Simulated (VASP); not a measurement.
Runs of VASP 6.6.1 on Cu5C2. The cell holds a slab with vacuum, 7 atoms: a = 2.556 Å, b = 2.556 Å, c = 24.598 Å, α = 90.00°, β = 90.00°, γ = 120.00°. The cell was built by a generator and needn't be a form met in nature.

| level | gap on the mesh (eV) | largest force (eV/Å) |
| --- | --- | --- |
| rev-vdW-DF2 | none | (b) |
| optB88-vdW | none | (a) |
| vdW-DF | none | 0.29 |
| vdW-DF2 | none | 0.48 |
| optB86b-vdW | none | 0.12 |

Alike in all rows: task single point; potentials or basis VASP PAW PBE potentials, release 64 (Cu, C); no spin polarisation; cell as given; k mesh 12 × 12 × 1; cutoff (eV) 520; smearing fermi-dirac 0.05 eV.

Estimate the missing entries.

(a) 0.03; (b) 0.10.

Caveats: the PAW data sets were made with another functional, which shifts forces and pressure a little.

A gap of «none» marks a metal or a gap under the smearing width.

Timing: 5 timed runs behind this (inputs of 7 atoms) needed 7.9 to 8.6 min of wall time each (median 8.4 min), on one MPI rank of Intel Xeon Platinum 8259CL (Skylake/Cascade Lake). The hosts were shared with other jobs, which can slow a run.
